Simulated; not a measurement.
Computed with DFT PBE, scalar-relativistic, plane waves, PAW. Cutoff 420 eV, Γ-centred meshes of about 0.25 Å⁻¹ or finer for metals and 0.3 Å⁻¹ for insulators (2π included), Gaussian smearing. No spin polarisation.

All energies are static (0 K, no zero-point motion).

Compare these two cells of Si₆C, each relaxed at this level.

1.

```
CELL_PARAMETERS angstrom
1.82989 1.05649 21.16163
-1.82989 1.05649 21.16163
0.00000 -2.11298 21.16163
ATOMIC_POSITIONS crystal
Si 0.72402 0.72402 0.72402
Si 0.12260 0.12260 0.12260
Si 0.15969 0.15969 0.15969
Si 0.40495 0.40495 0.40495
Si 0.44198 0.44198 0.44198
Si 0.87740 0.87740 0.87740
Si 0.84031 0.84031 0.84031
Si 0.27598 0.27598 0.27598
Si 0.59505 0.59505 0.59505
Si 0.55802 0.55802 0.55802
Si 0.01851 0.01851 0.01851
Si 0.98150 0.98150 0.98150
C 0.69372 0.69372 0.69372
C 0.30628 0.30628 0.30628
```

2.

```
CELL_PARAMETERS angstrom
4.80009 2.77133 2.97127
-4.80009 2.77133 2.97127
0.00000 -5.54266 2.97127
ATOMIC_POSITIONS crystal
Si 0.38709 0.13716 0.01275
Si 0.61291 0.86284 0.98725
Si 0.61690 0.74001 0.32064
Si 0.38310 0.25999 0.67936
Si 0.01275 0.38709 0.13716
Si 0.98725 0.61291 0.86284
Si 0.32064 0.61690 0.74001
Si 0.67936 0.38310 0.25999
Si 0.13716 0.01275 0.38709
Si 0.86284 0.98725 0.61291
Si 0.25999 0.67936 0.38310
Si 0.74001 0.32064 0.61690
C 0.91089 0.91089 0.91089
C 0.08911 0.08911 0.08911
```

Question: Which would you expect to be lower, and how large is the difference?

Answer: Cell 2 is lower, by 63 meV/atom. Cell 1 has Si and C ordered on diamond sites, space group R-3m (No. 166), 17.5 Å³/atom and no gap on its mesh; cell 2 has Si and C ordered on diamond sites, space group R-3 (No. 148), 16.9 Å³/atom and a gap of 0.57 eV. Counting Si atoms around C (those within 1.25 times the shortest such distance or 1.15 times the sum of covalent radii, 1.27 where that leaves under three; a plus sign parts nearer from farther groups), cell 1 has C 1+3 and cell 2 has C 3. Cell 1 holds Si–Si nets (shortest 2.29 Å); cell 2 holds Si–Si bonds in all directions (shortest 2.32 Å) and C–C pairs (shortest 1.59 Å). The denser one is the lower, and pressure would at first widen the difference. Even the lower one lies +0.20 eV/atom against the reference forms of the elements (uncorrected), so neither is stable at this level. In cell 1, Si on its first site has 1 C at 1.92 Å and 3 Si at 2.30 Å; around Si on its second site lie 4 Si at 2.29–2.35 Å; C has 1 Si at 1.92 Å and 3 Si at 2.18 Å; 4 more sites not described. In cell 2, Si on its first site is surrounded by 1 C at 2.00 Å and 3 Si at 2.35–2.41 Å; Si on its second site is surrounded by 4 Si at 2.32–2.35 Å; C has 1 C at 1.59 Å and 3 Si at 2.00 Å. Both come from trial cells of a structure search.

Kohn–Sham gaps at this level usually fall short of measured ones. The zero gap of R-3m may come from the functional, which often closes small gaps, or the cell may be a true semimetal. Trial moments fell under 0.15 μB along the way in R-3m; another start might hold them. With atoms moved at random, cell 2 came back. Cell 1 had no clear such test and can be a saddle point.

Wall times, where recorded: PBE single point (2 runs, 14 atoms), 44 to 45 s each on one thread; PBE cell relaxation (2 runs, 14 atoms), 30 s to 9.4 min each on one thread; PBE phonon run, 5 min on 3 threads. They ran on Intel Xeon 6975P-C (Granite Rapids). Launch command of the longest: `dft run input.yaml --threads 1 --pin off --max-ram 2560MiB --backend cpu --events-out ev --progress --plain --runs-dir out`. This isn't a like-for-like benchmark. The hosts were shared with other jobs. The program was a development build.
